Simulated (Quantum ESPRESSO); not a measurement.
# MgO (Periclase): zone-centre phonons, part 3 of 5

Which modes does MgO (Periclase) have at the zone centre?

Quantum ESPRESSO 7.5; DFT PBEsol, scalar-relativistic, plane waves, GBRV ultrasoft pseudopotentials.

So far. Step 5 (Zone-centre response): The acoustic modes at Γ come out as far as 15.8 cm⁻¹ from zero, where they should vanish, a sizeable error of basis and grid or of the response kernel of this functional; the Born charges miss their sum rule by 0.0022 e, which is good. Step 6 (Modes with the sum rule): The rule moves no optical mode by more than 0.3 cm⁻¹.

The database entry behind the starting cell differs from later determinations by our own check (about 0.1 % long), so it need not match the best structure at ambient conditions.

## 7. Check by a frozen phonon

The atoms are moved along one mode, by 0.015 Å at most in any Cartesian component, and the restoring forces give its frequency without the response code: a check of the response kernel of this functional.

File frozen.in:

```
&CONTROL
  calculation = 'scf'
  prefix      = 'x'
  outdir      = './tmp'
  pseudo_dir  = './pseudo'
  tprnfor     = .true.
/
&SYSTEM
  ibrav       = 0
  nat         = 2
  ntyp        = 2
  ecutwfc     = 55.0
  ecutrho     = 440.0
  occupations = 'fixed'
  nbnd        = 10
/
&ELECTRONS
  conv_thr         = 1.0d-11
  mixing_beta      = 0.7
  electron_maxstep = 100
/
ATOMIC_SPECIES
 Mg     24.3050  Mg.upf
 O      15.9990  O.upf
CELL_PARAMETERS angstrom
    -2.107799756    0.000000000    2.107799756
     0.000000000    2.107799756    2.107799756
    -2.107799756    2.107799756    0.000000000
ATOMIC_POSITIONS crystal
 Mg     0.003899938  -0.003899938   0.000784452
 O      0.494075515   0.505924485   0.498808059
K_POINTS automatic
 12 12 12 0 0 0
```

Launch:

```bash
$ OMP_NUM_THREADS=1 mpirun -n 4 pw.x -nk 4 -in frozen.in > frozen.out
```

What it wrote:

```text
[banner, memory and clock lines left out]
Program PWSCF v.7.5

     Message from routine setup:
     using ibrav=0 with symmetry is DISCOURAGED, use correct ibrav instead

     G-vector sticks info

     bravais-lattice index     =            0
     lattice parameter (alat)  =       5.6330  a.u.
     unit-cell volume          =     126.3906 (a.u.)^3
     number of atoms/cell      =            2
     number of atomic types    =            2
     number of electrons       =        16.00
     number of Kohn-Sham states=           10
     kinetic-energy cutoff     =      55.0000  Ry
     charge density cutoff     =     440.0000  Ry
     scf convergence threshold =      1.0E-11
     mixing beta               =       0.7000
     number of iterations used =            8  plain     mixing
     Exchange-correlation= SLA  PW   PSX  PSC
                           (   1   4  10   8   0   0   0)

     celldm(1)=   5.633045  celldm(2)=   0.000000  celldm(3)=   0.000000
     celldm(4)=   0.000000  celldm(5)=   0.000000  celldm(6)=   0.000000

     crystal axes: (cart. coord. in units of alat)
               a(1) = (  -0.707107   0.000000   0.707107 )
               a(2) = (   0.000000   0.707107   0.707107 )
               a(3) = (  -0.707107   0.707107   0.000000 )

     reciprocal axes: (cart. coord. in units 2 pi/alat)
               b(1) = ( -0.707107 -0.707107  0.707107 )
               b(2) = (  0.707107  0.707107  0.707107 )
               b(3) = ( -0.707107  0.707107 -0.707107 )

     PseudoPot. # 1 for Mg read from file:
     ./pseudo/Mg.upf
     Pseudo is Ultrasoft, Zval = 10.0
     Using radial grid of  821 points,  7 beta functions with:
                l(1) =   0
                l(2) =   0
                l(3) =   0
                l(4) =   1
                l(5) =   1
                l(6) =   2
                l(7) =   2
     Q(r) pseudized with  8 coefficients,  rinner =    1.200   1.200   1.200
                                                       1.200   1.200

     PseudoPot. # 2 for O  read from file:
     ./pseudo/O.upf
     Pseudo is Ultrasoft + core correction, Zval =  6.0
     Using radial grid of  737 points,  5 beta functions with:
                l(1) =   0
                l(2) =   0
                l(3) =   1
                l(4) =   1
                l(5) =   2
     Q(r) pseudized with  8 coefficients,  rinner =    0.900   0.900   0.900
                                                       0.900   0.900

     atomic species   valence    mass     pseudopotential
     Mg               10.00    24.30500     Mg( 1.00)
     O                 6.00    15.99900     O ( 1.00)

      2 Sym. Ops. (no inversion) found

   Cartesian axes

     site n.     atom                  positions (alat units)
         1        Mg     tau(   1) = (  -0.0033124  -0.0022030   0.0000000  )
         2        O      tau(   2) = (  -0.7020747   0.7104532   0.7071068  )

     number of k points=   476

     Number of k-points >= 100: set verbosity='high' to print them.

     Dense  grid:    19747 G-vectors     FFT dimensions: (  40,  40,  40)

     Smooth grid:     6879 G-vectors     FFT dimensions: (  27,  27,  27)

     Check: negative core charge=   -0.000001

     Initial potential from superposition of free atoms

     starting charge      15.6998, renormalised to      16.0000
     Starting wfcs are    9 randomized atomic wfcs +    1 random wfcs

     per-process dynamical memory:    38.4 Mb

     Self-consistent Calculation

     iteration #  1     ecut=    55.00 Ry     beta= 0.70
     Davidson diagonalization with overlap
     ethr =  1.00E-02,  avg # of iterations =  4.3

     total energy              =    -157.45837435 Ry
     estimated scf accuracy    <       0.34910730 Ry

     iteration #  2     ecut=    55.00 Ry     beta= 0.70
     Davidson diagonalization with overlap
     ethr =  2.18E-03,  avg # of iterations =  2.4

     total energy              =    -157.54793713 Ry
     estimated scf accuracy    <       0.30234937 Ry

     iteration #  3     ecut=    55.00 Ry     beta= 0.70
     Davidson diagonalization with overlap
     ethr =  1.89E-03,  avg # of iterations =  2.0

     total energy              =    -157.60569460 Ry
     estimated scf accuracy    <       0.00182006 Ry

     iteration #  4     ecut=    55.00 Ry     beta= 0.70
     Davidson diagonalization with overlap
     ethr =  1.14E-05,  avg # of iterations =  2.6

     total energy              =    -157.60584971 Ry
     estimated scf accuracy    <       0.00012693 Ry

     iteration #  5     ecut=    55.00 Ry     beta= 0.70
     Davidson diagonalization with overlap
     ethr =  7.93E-07,  avg # of iterations =  2.3

     total energy              =    -157.60587084 Ry
     estimated scf accuracy    <       0.00000126 Ry

     iteration #  6     ecut=    55.00 Ry     beta= 0.70
     Davidson diagonalization with overlap
     ethr =  7.90E-09,  avg # of iterations =  2.0

     total energy              =    -157.60587114 Ry
     estimated scf accuracy    <       0.00000005 Ry

     iteration #  7     ecut=    55.00 Ry     beta= 0.70
     Davidson diagonalization with overlap
     ethr =  3.27E-10,  avg # of iterations =  2.0

     total energy              =    -157.60587116 Ry
     estimated scf accuracy    <          6.4E-10 Ry

     iteration #  8     ecut=    55.00 Ry     beta= 0.70
     Davidson diagonalization with overlap
     ethr =  4.01E-12,  avg # of iterations =  2.0

     total energy              =    -157.60587116 Ry
     estimated scf accuracy    <          1.2E-10 Ry

     iteration #  9     ecut=    55.00 Ry     beta= 0.70
     Davidson diagonalization with overlap
     ethr =  7.21E-13,  avg # of iterations =  2.0

     End of self-consistent calculation

     Number of k-points >= 100: set verbosity='high' to print the bands.

     highest occupied, lowest unoccupied level (ev):     7.6727   12.3124

!    total energy              =    -157.60587116 Ry
     estimated scf accuracy    <          1.5E-12 Ry

     The total energy is the sum of the following terms:
     one-electron contribution =     -87.00308846 Ry
     hartree contribution      =      48.16339329 Ry
     xc contribution           =     -24.08533170 Ry
     ewald contribution        =     -94.68084429 Ry

     convergence has been achieved in   9 iterations

     Forces acting on atoms (cartesian axes, Ry/au):

     atom    1 type  1   force =     0.00513106    0.00339906    0.00000000
     atom    2 type  2   force =    -0.00513106   -0.00339906   -0.00000000

     Total force =     0.008704     Total SCF correction =     0.000000

     XML data file, charge density, pseudopotentials, collected wavefunctions
```

The job ended after 14 s (4 MPI ranks of Intel Xeon Platinum 8488C (Sapphire Rapids), shared host).

Read from the output:

```
gap on the k-mesh              : 4.640 eV
frequency from the forces      : 386.4 cm⁻¹
frequency from linear response : 386 cm⁻¹
```

The forces give 386.4 cm⁻¹ against 386.0 cm⁻¹ from linear response after the sum rule.

## 8. The LO-TO splitting (1 0 0)

A longitudinal polar mode sets up a macroscopic field that stiffens it; the term hangs on the direction from which q goes to zero.

File dynmat.in:

```
&INPUT
  fildyn = 'g.dyn'
  asr    = 'simple'
  fileig = 'dynmat.eig'
  q(1)   = 1.0
  q(2)   = 0.0
  q(3)   = 0.0
/
```

Launch:

```bash
$ dynmat.x -in dynmat.in > dynmat.out
```

What it wrote:

```text
[banner, memory and clock lines left out]
Program DYNMAT v.7.5

     Reading Dynamical Matrix from file g.dyn
     ...Force constants read
     ...epsilon and Z* read

     Polarizability (A^3 units)
     multiply by 0.572023 for Clausius-Mossotti correction
         3.345304   -0.000000   -0.000000
        -0.000000    3.345304    0.000000
         0.000000    0.000000    3.345304

     IR activities are in (D/A)^2/amu units

# mode   [cm-1]    [THz]      IR
    1     -0.00   -0.0000    0.0000
    2     -0.00   -0.0000    0.0000
    3      0.00    0.0000    0.0000
    4    386.03   11.5729    9.4302
    5    386.03   11.5729    9.4302
    6    692.82   20.7702    9.4302
```

Wall time 0.75 s (1 thread).

Read from the output:

- highest mode moved by the LO-TO term: 692.8 cm⁻¹

Zone-centre frequencies as printed; negative means imaginary. Modes:

```csv
mode,frequency (cm⁻¹)
1,0
2,0
3,0
4,386
5,386
6,692.8
```

The field moves one mode, from 386 to 693 cm⁻¹; the others stay.

## 9. Ground state, volume × 0.94

Bonds stiffen under compression, so frequencies follow the volume; the atoms are not relaxed anew.

File scf.in:

```
&CONTROL
  calculation = 'scf'
  prefix      = 'x'
  outdir      = './tmp'
  pseudo_dir  = './pseudo'
  tprnfor     = .true.
  tstress     = .true.
/
&SYSTEM
  ibrav       = 0
  nat         = 2
  ntyp        = 2
  ecutwfc     = 55.0
  ecutrho     = 440.0
  occupations = 'fixed'
  nbnd        = 10
/
&ELECTRONS
  conv_thr         = 1.0d-12
  mixing_beta      = 0.7
  electron_maxstep = 100
/
ATOMIC_SPECIES
 Mg     24.3050  Mg.upf
 O      15.9990  O.upf
CELL_PARAMETERS angstrom
    -2.064771361    0.000000000    2.064771361
     0.000000000    2.064771361    2.064771361
    -2.064771361    2.064771361    0.000000000
ATOMIC_POSITIONS crystal
 Mg     0.000000000   0.000000000   0.000000000
 O      0.500000000   0.500000000   0.500000000
K_POINTS automatic
 12 12 12 0 0 0
```

Launch:

```bash
$ OMP_NUM_THREADS=1 mpirun -n 4 pw.x -nk 4 -in scf.in > scf.out
```

What it wrote:

```text
[banners, grids, parts of the stress and lines that vanish by symmetry left out]
[banner, memory and clock lines left out]
Program PWSCF v.7.5

[...]
kinetic-energy cutoff     =      55.0000  Ry
     charge density cutoff     =     440.0000  Ry
     scf convergence threshold =      1.0E-12
[...]
Exchange-correlation= SLA  PW   PSX  PSC
                           (   1   4  10   8   0   0   0)
[...]
48 Sym. Ops., with inversion, found
[...]
number of k points=    72
[...]
End of self-consistent calculation
[...]
highest occupied, lowest unoccupied level (ev):     8.4451   13.7038
!    total energy              =    -157.60329397 Ry
[...]
convergence has been achieved in  10 iterations
[...]
atom    1 type  1   force =     0.00000000    0.00000000   -0.00000000
     atom    2 type  2   force =    -0.00000000   -0.00000000    0.00000000
     Total force =     0.000000     Total SCF correction =     0.000000
[...]
total   stress  (Ry/bohr**3)                   (kbar)     P=      109.65
[...]
XML data file, charge density, pseudopotentials, collected wavefunctions
```

Wall time 4.9 s (4 MPI ranks); 17 s of CPU time.

This step gave:

- volume per atom: 8.803 Å³
- pressure: 10.96 GPa
- gap on the k-mesh: 5.259 eV

(Part 3 of 5 ends here.)

[Host names and launcher messages were left out of these logs when they were recorded.]

[Logs are printed without paths, hosts, clocks, repeated set-up lines and the standing remarks that a program may print on its own settings, such as how far it seeks lower states.]

[Hosts, paths, dates, database ids (printed as entryN), source tags and the programs' standing remarks are cut or masked in the printed files.]
